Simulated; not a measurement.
Relaxed sheet of Sc2NF2 (a trial structure of the M2XT2 hcp type):

```xyz
5
Lattice="3.1098 0.0000 0.0000 -1.5549 2.6932 0.0000 0.0000 0.0000 34.0000" Properties=species:S:1:pos:R:3 pbc="T T F"
Sc    0.0000    1.7955   18.2744
Sc    1.5549    0.8977   15.7256
N     0.0000    0.0000   17.0000
F     0.0000    0.0000   19.5636
F     0.0000    0.0000   14.4364
```

All numbers below come from DFT PBE+D3(BJ), scalar-relativistic, plane waves, PAW. Plane waves to 420 eV, a k mesh through Γ of 15×15×1 on the computed 5-atom cell and Gaussian smearing (0.10 eV); no spin polarisation. The sheet is isolated along c (Coulomb cut-off).

Atoms relax at each strain; stress is positive in compression. Unstrained: gap none (metal or semimetal), thickness 5.127 Å.

**Question.** Which strain in the plane gives ΔE (meV/cell) = 111.0, σxx (N/m) = -8.06, σyy (N/m) = -2.80?

**Answer.** Strain along x (y held) of +5 %. Stress that grows in proportion gives ΔE = ½σεA, with A = 8.38 Å² unstrained, so ε is about +5.3 %; negative stress means stretching. The gap is then none (metal or semimetal).

Spin polarisation was left out, and a magnetic state may lie lower.

Wall times with 5 atoms in the input, where recorded: PBE+D3(BJ) cell relaxation, 41 s; PBE+D3(BJ) relaxation (3 runs), 74 s to 1.8 min each. They ran on one thread (processor not recorded). Each time covers all that its run computed. The program was a development build.
